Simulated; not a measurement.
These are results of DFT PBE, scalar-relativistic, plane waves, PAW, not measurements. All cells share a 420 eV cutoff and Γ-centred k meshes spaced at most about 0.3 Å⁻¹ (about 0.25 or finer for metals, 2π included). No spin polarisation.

Each guess is relaxed in cell and atoms at zero pressure, on a coarse mesh first where it starts far from rest and then on a converged one. The steps can't lower the symmetry of the start, but it can rise. Energies are static (0 K, no zero-point motion).

Two unrelaxed guesses for LiGeH3:

Guess 1.

```
Li Ge H
1.0
     5.88357    0.00000    0.00000
    -2.94178    5.09532    0.00000
     0.00000    0.00000    4.94220
Li Ge H
2 2 6
Cartesian
  0.0000 3.3969 3.7066
  2.9418 1.6984 1.2355
  0.0000 0.0000 0.0000
  0.0000 0.0000 2.4711
  2.9418 3.3969 3.7066
  1.4709 0.8492 3.7066
  4.4126 0.8492 3.7066
  0.0000 1.6984 1.2355
  1.4709 4.2461 1.2355
  -1.4709 4.2461 1.2355
```

Guess 2.

```
Li Ge H
1.0
     3.17424    0.00000    0.00000
     0.00000    3.17424    0.00000
     0.00000    0.00000    5.98847
Li Ge H
1 1 3
Direct
  0.00000 0.00000 0.50000
  0.50000 0.50000 0.50000
  0.00000 0.00000 0.21463
  0.00000 0.00000 0.78537
  0.00000 0.00000 0.00000
```

Task: Where do they end, and which end is lower?

Result: Guess 1 ends lower, by 255 meV/atom. Guess 1: P6_3/mmc at 14.8 Å³/atom → P6_3/mmc at 9.7 Å³/atom; Guess 2: P4/mmm at 12.1 Å³/atom → P4/mmm at 13.9 Å³/atom. The shortest distance is 1.94 Å (Ge–H) in the end of guess 1 and 0.97 Å (H–H) in the end of guess 2. End of guess 1. Conventional cell: a = 4.260 Å, c = 6.143 Å. Around Li lie 6 H at 2.13 Å; Ge has 6 H at 1.94 Å; around H lie 2 Ge at 1.94 Å, 2 H at 2.05 Å, 2 Li at 2.13 Å and 2 H at 2.21 Å. End of guess 2. Conventional cell: a = 3.520 Å, c = 5.598 Å. Li has 2 H at 1.83 Å and 4 Ge at 2.49 Å; around Ge lie 4 Li at 2.49 Å; H on a site of symmetry 4mm has 1 H at 0.97 Å and 1 Li at 1.83 Å; 1 more site not described.

Ends held by symmetry can be saddle points. Neither end is the lowest form computed: that has space group P4mm (No. 99) and lies 109 meV/atom below the better end. Even the lowest of the cells shown lies +0.26 eV/atom against the elements. With hydrogen, zero-point motion can shift such differences by 10 meV/atom or more. Some candidate types were left out of the draw beforehand, so a known form may be missing.
